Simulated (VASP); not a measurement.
# Settings for SnSe: self-consistent run

SnSe, P1 (no. 1), 36 atoms in the cell. PBE; PAW potentials Sn_d, Se (PBE set). VASP 6.6.1.

Wanted: energy within 2 meV/atom; forces within 0.01 eV/Å.

What the run is for: forces in a large cell; Cell repeated: 3 × 3 × 2.

Caution: the series after EDIFF ran at its loose choice, so their scatter is partly unfinished convergence.

POSCAR:
```
SnSe
1.0
    0.0000000000      9.0300000000      9.0300000000
    9.0300000000      0.0000000000      9.0300000000
    6.0200000000      6.0200000000      0.0000000000
Sn Se
18 18
Direct
   -0.0027690000     -0.0046810000      0.0052530000
    0.0008600000     -0.0006320000      0.4985940000
   -0.0039650000      0.3344510000      0.0058170000
    0.0046520000      0.3283940000      0.5014390000
   -0.0030540000      0.6676090000      0.0010530000
    0.0021530000      0.6697620000      0.4937130000
    0.3309230000      0.0000380000      0.0028610000
    0.3321250000     -0.0045550000      0.5056700000
    0.3390650000      0.3313650000     -0.0054820000
    0.3348440000      0.3313750000      0.4971360000
    0.3307670000      0.6629170000      0.0006160000
    0.3328890000      0.6608910000      0.4985820000
    0.6644340000      0.0008950000      0.0038710000
    0.6674640000      0.0003520000      0.5013640000
    0.6701680000      0.3321230000     -0.0029750000
[... 8 lines left out ...]
    0.1601100000      0.8356300000      0.7550890000
    0.4987610000      0.1632710000      0.2558290000
    0.5015170000      0.1685450000      0.7469050000
    0.5077150000      0.4986220000      0.2438850000
    0.4994710000      0.5036940000      0.7471110000
    0.4997580000      0.8318870000      0.2519120000
    0.5005070000      0.8372250000      0.7451560000
    0.8319070000      0.1735110000      0.2455380000
    0.8348070000      0.1614910000      0.7564640000
    0.8333010000      0.5028100000      0.2479000000
    0.8320090000      0.4996160000      0.7530470000
    0.8401930000      0.8302700000      0.2527640000
    0.8306860000      0.8359910000      0.7509300000
```

The series start from Plane-wave cutoff (eV): 280; Projection operators (LREAL): Auto, ROPT -0.00025; Precision mode (PREC): Normal; Electronic threshold (eV): 1e-5; Parallel layout: defaults; Program: vasp_std; Electronic algorithm: ALGO=Normal; Bands a block (NSIM): NSIM=4; Data layout and linear algebra: defaults. Each series keeps the choices made before it, and each single choice may use up half of a tolerance.

## Plane-wave cutoff (eV)

| Plane-wave cutoff (eV) | Energy less reference (meV/atom) | Forces, largest deviation (eV/Å) | SCF iterations | Time (s) |
|---|---|---|---|---|
| 220 | 6.1 | 0.009 | 13 | 38 |
| 240 | -0.4 | 0.014 | 13 | 24 |
| 280 | 0.1 | 0.012 | 13 | 35 |
| 310 | 0.2 | 0.007 | 13 | 32 |
| 380 (reference) | 0.0 | 0.000 | 13 | 56 |

Chosen: 380; the next looser run is off by more than half of the tolerance, so convergence isn't shown beyond this value.

## Projection operators (LREAL)

| Projection operators (LREAL) | Energy less reference (meV/atom) | Forces, largest deviation (eV/Å) | SCF iterations | Time (s) |
|---|---|---|---|---|
| Auto, ROPT -0.005 | -15.0 | 0.278 | 13 | 44 |
| Auto, ROPT -0.002 | -4.1 | 0.080 | 13 | 41 |
| Auto, ROPT -0.001 | -0.5 | 0.080 | 13 | 42 |
| Auto, ROPT -0.0005 | -0.7 | 0.042 | 13 | 44 |
| Auto, ROPT -0.00025 | -0.1 | 0.007 | 13 | 56 |
| Auto, ROPT -0.0001 | -0.4 | 0.002 | 13 | 56 |
| False (reference) | 0.0 | 0.000 | 13 | 74 |

Chosen: Auto, ROPT -0.0001, the loosest value from which every tighter one stays within half of the tolerance.

## Precision mode (PREC)

| Precision mode (PREC) | Energy less reference (meV/atom) | Forces, largest deviation (eV/Å) | SCF iterations | Time (s) |
|---|---|---|---|---|
| SingleN | -2.4 | 0.026 | 13 | 54 |
| Normal | 0.0 | 0.003 | 13 | 56 |
| Accurate (reference) | 0.0 | 0.000 | 13 | 108 |

Chosen: Normal.

## Electronic threshold (eV)

| Electronic threshold (eV) | Energy less reference (meV/atom) | Forces, largest deviation (eV/Å) | SCF iterations | Time (s) |
|---|---|---|---|---|
| 0.001 | 0.0 | 0.001 | 11 | 45 |
| 0.0001 | 0.0 | 0.000 | 12 | 51 |
| 1e-5 | 0.0 | 0.000 | 13 | 56 |
| 1e-6 | 0.0 | 0.000 | 15 | 64 |
| 1e-7 (reference) | 0.0 | 0.000 | 17 | 72 |

Chosen: 0.001.

## Parallel layout

| Parallel layout | Energy less reference (meV/atom) | Forces, largest deviation (eV/Å) | SCF iterations | Time (s) |
|---|---|---|---|---|
| defaults | 0.0 | 0.000 | 11 | 45 |
| NCORE=2 | 0.0 | 0.000 | 11 | 30 |
| NCORE=4 | 0.0 | 0.000 | 11 | 34 |
| NCORE=8 | 0.0 | 0.000 | 11 | 29 |
| NPAR=2 | 0.0 | 0.000 | 11 | 36 |

Chosen: NCORE=8, the fastest of those that stay within half of the tolerance.

## Program

| Program | Energy less reference (meV/atom) | Forces, largest deviation (eV/Å) | SCF iterations | Time (s) |
|---|---|---|---|---|
| vasp_std | 0.0 | 0.000 | 11 | 29 |
| vasp_gam | 0.0 | 0.002 | 11 | 22 |

Chosen: vasp_std; no other choice that stays within half of the tolerance saves 30 % of the time.

## Electronic algorithm

| Electronic algorithm | Energy less reference (meV/atom) | Forces, largest deviation (eV/Å) | SCF iterations |
|---|---|---|---|
| ALGO=Normal | 0.0 | 0.000 | 11 |
| ALGO=Fast | 0.0 | 0.004 | 14 |
| ALGO=VeryFast | 0.0 | 0.004 | 17 |
| ALGO=All ISEARCH=1 | 0.0 | 0.015 | 14 |

Chosen: ALGO=Normal.

All of these runs have EDIFF = 0.001, as chosen above, so part of the differences may be unfinished self-consistency or another electronic state.

## Bands a block (NSIM)

| Bands a block (NSIM) | Energy less reference (meV/atom) | Forces, largest deviation (eV/Å) | SCF iterations |
|---|---|---|---|
| NSIM=4 | 0.0 | 0.000 | 11 |
| NSIM=1 | 0.0 | 0.002 | 11 |
| NSIM=2 | 0.0 | 0.001 | 11 |
| NSIM=8 | 0.0 | 0.002 | 10 |
| NSIM=16 | 0.0 | 0.002 | 10 |

Chosen: NSIM=4.

## Data layout and linear algebra

| Data layout and linear algebra | Energy less reference (meV/atom) | Forces, largest deviation (eV/Å) | SCF iterations |
|---|---|---|---|
| defaults | 0.0 | 0.000 | 11 |
| LPLANE=False | 0.0 | 0.000 | 11 |
| LSCALAPACK=False | 0.0 | 0.000 | 11 |
| LSCALU=True | 0.0 | 0.000 | 11 |

Chosen: defaults.

## All choices together

| Input | Energy less reference (meV/atom) | Forces, largest deviation (eV/Å) |
|---|---|---|
| the program's defaults (naive) | 1.1 | 0.007 |
| chosen settings | -0.4 | 0.004 |
| reference settings throughout | 0.0 | 0.000 |

The chosen settings stay within the tolerance of the reference run, but the reference itself isn't shown to be converged in: Plane-wave cutoff (eV).

## The input

INCAR:
```
GGA = PE
ISMEAR = 0
SIGMA = 0.03
LWAVE = F
LCHARG = F
ISIF = 2
ISYM = 0
PREC = Normal
LASPH = T
LREAL = Auto
ALGO = Normal
EDIFF = 0.001
NELM = 120
GGA_COMPAT = F
ENCUT = 380
EFERMI = MIDGAP
ROPT = -0.0001 -0.0001
NCORE = 8
NSIM = 4
```

KPOINTS:
```
k-points
0
Gamma
  1 1 1
```

Commands:
```
cat potpaw_PBE.64/Sn_d/POTCAR potpaw_PBE.64/Se/POTCAR > POTCAR
mpirun -np 8 vasp_std > vasp.out
```

The naive input happens to agree within the tolerance here, in 34 s.

Limits: Only the k mesh 1 × 1 × 1 was run, so its error is untested.

The chosen input took VASP 6.6.1 29 s on 8 cores (AMD EPYC 7R43 (Zen 3)), a shared host.

## An input that fails: Gamma-only program on a mesh of k points

VASP's message: You are using the Gamma-point-only version with more than one k-point or some other non-Gamma k-point.

k mesh: 1 × 1 × 1 becomes 2 × 2 × 2.

Changes against the starting input:
```
- NELM = 120
+ NELM = 51
- vasp_std
+ vasp_gam
(KPOINTS)
-k-points
+Automatic mesh
-  1 1 1
+  2 2 2
+  0 0 0
```
